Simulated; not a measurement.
Formation energy of NiAs-type EuS

Method: PBE, scalar-relativistic; collinear spin; PAW, 420 eV, Γ-centred 10×10×6 mesh, 0.05 eV Gaussian smearing; PAW files: the program's generated set soft_2.

This is a trial structure: such lanthanide and actinide compounds mostly take the rock-salt structure.

It takes space group P6_3/mmc (No. 194, hexagonal). Conventional cell: a = 4.085 Å, b = 4.085 Å, c = 7.135 Å, α = 90.00°, β = 90.00°, γ = 120.00°. Eu (site symmetry -3m) is surrounded by 6 S at 2.96 Å. S (site symmetry -6m2) has 6 Eu at 2.96 Å as nearest neighbours. (Neighbours are counted to 15 % beyond the shortest distance.)

The elements were computed in their standard states with the same datasets, cutoff and functional. The compound's run is ferromagnetic, with site spin moments Eu 6.77; S -0.06 μB. Absolute energies hang on the potentials; compare differences alone.

Energy of the relaxed cell (4 atoms, smearing extrapolated to zero): -19345.299 eV. Elements, in eV/atom: Eu -8766.469, S -902.059.

Question: What is the formation energy?

Answer: [-19345.299 − (2 × -8766.469 + 2 × -902.059)] / 4 = -2.06 eV/atom, or -199 kJ per mole of atoms.

The value is for 0 K, without zero-point energy. Uncorrected semilocal values for oxides, chalcogenides and halides often miss by tenths of an eV an atom. A negative value shows stability against the elements alone, not against other compounds or structures.

Bader charges against formal ones: Eu +1.40 (+2), S −1.40 (−2). The cations give up 70 % of the formal charge; Bader charges stay under formal ones because the anions' density reaches into the cations' basins.

Formal charges Eu²⁺, S²⁻ leave Eu²⁺ with an open 4f⁷ shell. Exchange should fill one spin channel of a half-filled shell and leave an insulator, so a metal points to the functional or the structure. The run still finds no gap: within 0.1 eV of the Fermi level the projected states are 85 % Eu 4f.

Without a U or exact exchange the f states pile up at the Fermi level, so the metal found here may be the functional's error. No spin–orbit coupling, a notable omission for heavy elements. The run wasn't fully tested for a lower electronic state. Site moments are of spin, integrated over atomic spheres.

Time and hardware: the run behind this (4 atoms in its input, 2 SCF iterations) took 60 s of wall time on 2 threads of Arm Neoverse V2, with a peak memory of 0.94 GiB. Command: `dft run input.yaml --threads 2 --pin off --max-ram 2662MiB --backend cpu --events-out ev --progress --plain --runs-dir out`. The host was shared, so the time is rough. The program was a development build.
